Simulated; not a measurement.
The cell is a 10-atom cell of Ba₂TiSnO₆ built on tetragonal BaTiO3 (relaxed group Pmm2); cell and atoms were relaxed with r2SCAN. Space group Pmm2 (No. 25), orthorhombic; a = 4.064 Å, b = 8.084 Å, c = 4.125 Å in the conventional setting, 13.55 Å³ an atom. Around Ba lie 12 O at 2.81–2.94 Å; around Sn lie 6 O at 2.03–2.09 Å; around O lie 2 Sn at 2.03 Å and 4 Ba at 2.90–2.94 Å; around O lie 1 Ti at 1.96 Å and 1 Sn at 2.09 Å and 4 Ba at 2.85–2.94 Å; around O lie 2 Sn at 2.06–2.07 Å and 4 Ba at 2.90 Å; around Ti lie 6 O at 1.82–2.30 Å; around O lie 2 Ti at 2.04 Å and 4 Ba at 2.81–2.90 Å; around O lie 2 Ti at 1.82–2.30 Å and 4 Ba at 2.84 Å.

4 runs of the program on this cell differ in the functional (and in the settings that go with it). Levels are in eV from each run's valence top; v1 is the last filled band, c1 the first empty one.

Run A, mean stress 0.0 GPa (compression positive):
```
point     v4     v3     v2     v1    c1    c2
    Γ  -1.13  -0.58  -0.47  -0.45  2.71  2.84
    X  -1.06  -1.03  -1.03  -0.03  3.57  3.99
    S  -1.15  -0.87  -0.61  -0.36  3.59  3.99
    Y  -1.02  -0.98  -0.67  -0.56  2.84  3.22
    Z  -1.00  -0.86  -0.80  -0.23  3.35  4.03
    U  -0.22  -0.19  -0.17   0.00  4.29  4.36
```

Run B, mean stress +4.0 GPa (compression positive):
```
point     v4     v3     v2     v1    c1    c2
    Γ  -1.10  -0.57  -0.47  -0.44  2.13  2.48
    X  -1.03  -1.01  -1.01  -0.03  3.22  3.64
    S  -1.12  -0.87  -0.59  -0.37  3.23  3.64
    Y  -1.00  -0.97  -0.65  -0.56  2.48  2.76
    Z  -0.99  -0.85  -0.78  -0.22  3.00  3.68
    U  -0.21  -0.18  -0.16   0.00  3.93  4.00
```

Run C, mean stress -1.7 GPa (compression positive):
```
point     v4     v3     v2     v1    c1    c2
    Γ  -1.18  -0.56  -0.43  -0.43  4.41  4.74
    X  -1.12  -1.06  -1.05  -0.03  5.57  6.07
    S  -1.20  -0.81  -0.66  -0.37  5.58  6.07
    Y  -1.05  -1.00  -0.66  -0.54  4.73  5.05
    Z  -1.04  -0.88  -0.80  -0.24  5.35  6.12
    U  -0.26  -0.19  -0.15   0.00  6.43  6.47
```

Run D, mean stress -1.6 GPa (compression positive):
```
point     v4     v3     v2     v1    c1    c2
    Γ  -1.18  -0.56  -0.44  -0.43  3.67  3.98
    X  -1.12  -1.06  -1.05  -0.03  4.80  5.29
    S  -1.20  -0.82  -0.66  -0.37  4.81  5.29
    Y  -1.05  -0.99  -0.66  -0.55  3.98  4.29
    Z  -1.04  -0.88  -0.81  -0.24  4.59  5.34
    U  -0.25  -0.19  -0.15   0.00  5.65  5.69
```

Task: Match the runs to PBE, r2SCAN, HSE06, PBE0.

Result: A is r2SCAN, B is PBE, C is PBE0, D is HSE06. In order of the gap: PBE 2.13, r2SCAN 2.71, HSE06 3.67, PBE0 4.41 eV. The stress vanishes for r2SCAN, which relaxed the cell.

The calculation is spin-unpolarised, and the structure need not be a phase that has been made.

Spin-orbit coupling is left out, which matters wherever the heavy atoms make up the band edges.

The program warns that its thresholds are loose for a hybrid's stress.

The meshes of the hybrids are coarse, so their gaps aren't converged to the digits shown.

Wall times with 10 atoms in the input: PBE band structure, 27 s on 2 threads; r2SCAN single point, 33 s on 2 threads; PBE0 single point, 1.7 min on one NVIDIA H100 GPU, with 2 threads; HSE06 single point, 1.9 min on one NVIDIA H100 GPU, with 2 threads; PBE relaxation, 2.4 min on 2 threads; r2SCAN relaxation, 2.9 min on 2 threads. They ran on 2 threads of AMD EPYC 7R13 (Zen 3), plus one NVIDIA H100 GPU for 2 of the runs. Launch command of the longest: `dft run input.yaml --threads 2 --pin off --max-ram 20275MiB --backend cpu --events-out ev --progress --plain --runs-dir out`. The times give a sense of scale, and aren't a controlled comparison. The hosts were shared, so the times are rough. The program was a development build.
